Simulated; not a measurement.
NaVAsO₅: field gradients at two levels of theory

Cell: a Materials Project structure (computed, not necessarily an observed phase), its atoms then relaxed with PBE in this cell.

```cif
data_structure
_symmetry_space_group_name_H-M 'P 1'
_symmetry_Int_Tables_number 1
_cell_length_a 6.8070
_cell_length_b 8.8798
_cell_length_c 7.2144
_cell_angle_alpha 90.000
_cell_angle_beta 114.610
_cell_angle_gamma 90.000
_cell_volume 396.46
loop_
_atom_site_label
_atom_site_type_symbol
_atom_site_fract_x
_atom_site_fract_y
_atom_site_fract_z
_atom_site_occupancy
Na1 Na 0.24228 0.57925 0.23052 1
Na2 Na 0.75772 0.07925 0.26948 1
Na3 Na 0.75772 0.42075 0.76948 1
Na4 Na 0.24228 0.92075 0.73052 1
V5 V 0.74488 0.73933 0.52353 1
V6 V 0.25512 0.23933 0.97647 1
V7 V 0.25512 0.26067 0.47647 1
V8 V 0.74488 0.76067 0.02353 1
As9 As 0.24945 0.56485 0.74789 1
As10 As 0.75055 0.06485 0.75211 1
As11 As 0.75055 0.43515 0.25211 1
As12 As 0.24945 0.93515 0.24789 1
O13 O 0.43388 0.69220 0.90270 1
O14 O 0.56612 0.19220 0.59730 1
O15 O 0.56612 0.30780 0.09730 1
O16 O 0.43388 0.80780 0.40270 1
O17 O 0.63714 0.54331 0.38004 1
O18 O 0.36286 0.04331 0.11996 1
O19 O 0.36286 0.45669 0.61996 1
O20 O 0.63714 0.95669 0.88004 1
O21 O 0.75292 0.69007 0.74811 1
O22 O 0.24708 0.19007 0.75189 1
O23 O 0.24708 0.30993 0.25189 1
O24 O 0.75292 0.80993 0.24811 1
O25 O 0.84509 0.95566 0.60891 1
O26 O 0.15491 0.45566 0.89109 1
O27 O 0.15491 0.04434 0.39109 1
O28 O 0.84509 0.54434 0.10891 1
O29 O 0.05120 0.82161 0.07987 1
O30 O 0.94880 0.32161 0.42013 1
O31 O 0.94880 0.17839 0.92013 1
O32 O 0.05120 0.67839 0.57987 1
```

Atom numbers follow the list; atoms alike are taken as one site, whose name carries the number of the first.

First run. All values are calculated (DFT, PBE, plane waves and PAW, scalar-relativistic, collinear spin, 420 eV cutoff, Γ-centred 6×4×5 k-points, Fermi–Dirac smearing 0.05 eV), not measured. Start moments as typed (μB): 0 0 0 0 -1 1 1 -1 0 0 0 0 0 0 0 0 0 0 0 0 0 0 0 0 0 0 0 0 0 0 0 0 by atom.

```
site  atom  V_zz (10²¹ V/m²)     η  m (μB)
  Na     1              1.06  0.31    0.00
   V     5              1.26  0.68   -0.67
  As     9             -1.30  0.35    0.00
 O13    13             13.90  0.17    0.00
 O17    17             13.19  0.26    0.00
 O21    21             -1.06  0.88    0.07
 O25    25             13.30  0.30    0.00
 O29    29             13.84  0.23   -0.01
```

Second run. The same atoms and settings, except that a Hubbard term is added (U = 3.1 eV on V d).

(1) What does the second run give?

Answers

(1) 

```csv
site,atom,V_zz,η,change of V_zz,m (μB)
Na,1,1.07,0.31,+0.01,0.00
V,5,1.45,0.36,+0.19,-0.73
As,9,-1.41,0.31,-0.11,0.00
O13,13,14.07,0.19,+0.17,0.00
O17,17,13.37,0.25,+0.18,0.01
O21,21,0.97,0.47,–,0.09
O25,25,13.39,0.31,+0.09,0.00
O29,29,13.97,0.25,+0.13,0.00
```

The largest change of V_zz along a kept axis is on V, from 1.26 to 1.45. The whole tensor moves most on O21, by 1.11 along its most changed direction. In per cent, |V_zz| changes by +2 on Na, +15 on V, +9 on As, +1 on O (all sites that start above 0.5, bar those whose gradient vanishes or changes sign or whose main axis turns by over 40°). Where |V_zz| stays above 0.1 and the axes keep their order, η moves most on V, from 0.68 to 0.36. On O21 the largest principal value lies along another axis in the second run, so the two V_zz can't be compared directly. The absolute magnetisation of the cell goes from 4.7 to 5.2 μB.

The magnetic order is the one that the run reached from its start moments, not necessarily the measured one.
For the first run: With a gap of 0.5 eV on this mesh, the gradients can still move by some per cent as the k-mesh gets denser.
For the second run: The largest force is 0.3 eV/Å, so the atoms aren't at the calculated equilibrium and relaxing them would move these values.

Of two timed runs behind this (inputs of 32 atoms), the shorter needed 4.8 min of wall time and the longer 11 min, on 4 threads of Intel Xeon Platinum 8488C (Sapphire Rapids). Launch command: `dft run input.yaml --threads 4 --pin off --max-ram 10240MiB --backend cpu --events-out ev --progress --plain --runs-dir out`. The hosts were shared, so the times are rough. The program was a development build.
